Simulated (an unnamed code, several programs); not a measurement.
SnTe built on the wurtzite prototype, relaxed with r2SCAN in the unnamed code (plane waves, PAW): space group P6_3mc (No. 186), hexagonal; conventional cell a = 5.397 Å, c = 6.488 Å, 40.91 Å³ an atom. Sn has 5 Te at 3.03–3.46 Å; Te has 5 Sn at 3.03–3.46 Å. The cell was then scaled with its shape and fractional coordinates held, which makes it stiffer than a relaxed compression. No spin polarisation and no zero-point or thermal motion; the cell was built from a prototype and may be hypothetical.

```tsv
V (Å³/atom)	E (meV/atom)
38.456	16.38
40.910	0.00
42.138	3.48
43.365	13.28
```

Question: Pass a cubic E = c₀ + c₁u + c₂u² + c₃u³, with u = V − 41.217 Å³, through these points.

Answer: c₀ = 0.22, c₁ = +1.443, c₂ = 2.371, c₃ = -0.0985 (meV and Å³).

Question: Where is the minimum, and what bulk modulus follows?

Answer: dE/du = 0 at u = -0.299, so V₀ = 40.92 Å³. B = V₀ d²E/dV² = 40.92 × (2c₂ + 6c₃u) = 40.92 × 4.919 = 201 meV/Å³, and 1 meV/Å³ is 0.16022 GPa: 32 GPa. A third-order Birch-Murnaghan fit to all five points gives 40.91 Å³ and 32 GPa.

Question: Predict the energy and the pressure at the withheld volume, 39.683 Å³.

Answer: With u = -1.534: E ≈ 3.94 meV and P = −dE/dV ≈ +1.05 GPa. The run gives 3.89 meV and, from its stress, +1.04 GPa.

Time and hardware: 5 of the runs behind this (r2SCAN single point; inputs of 4 atoms) took 12 to 14 s of wall time each (median 12 s), on 2 threads of Arm Neoverse V1. Launch command: `dft run input.yaml --threads 2 --pin off --max-ram 2764MiB --backend cpu --events-out ev --progress --plain --runs-dir out`. The hosts were shared, and the unnamed code was a development build.
